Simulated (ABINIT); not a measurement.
CoS:

```
CELL_PARAMETERS angstrom
3.45552 0.00000 0.00000
-1.72776 2.99257 0.00000
0.00000 0.00000 3.37242
ATOMIC_POSITIONS crystal
Co 0.00000 0.00000 0.00000
S 0.66667 0.33333 0.50000
```

Measurements of this composition are mostly on another form, of space group No. 194.

Base run:

```yaml
Program: ABINIT 10.8.3 (patched build)
Functional: PBE
Potentials_or_basis: JTH PAW PBE v2.0
Cutoff: 544 eV
k_mesh: 6 × 6 × 6
Occupations: gaussian, width 0.05 eV
Spin: collinear spin, ferromagnetic start
Starting_moments: "[3.0, 0.0] μB"
Hubbard_terms: Co d U = 2 eV
```

Its results: band gap on the k mesh none (metal or under the smearing width); net moment 2.49 μB per cell; site moments Co +2.33; S +0.09 μB.

**Question.** The run is repeated on the same cell with these changes: k mesh from 6 × 6 × 6 to 5 × 5 × 5. What comes out?

**Answer.** Band gap on the k mesh none (metal or under the smearing width); net moment 2.81 μB per cell; site moments Co +2.42; S +0.24 μB.

Caveats: some runs use coarse meshes; a cell with one magnetic atom can't hold antiferromagnetic order, which such compounds often take.

Timing: of two timed runs behind this (PBE+U single point; inputs of 2 atoms), the shorter took 54 s of wall time and the longer 12 min, on one thread of Arm Neoverse V1. Launch command: `abinit run.abi > log 2>&1`. The hosts were shared with other jobs, which can slow a run.
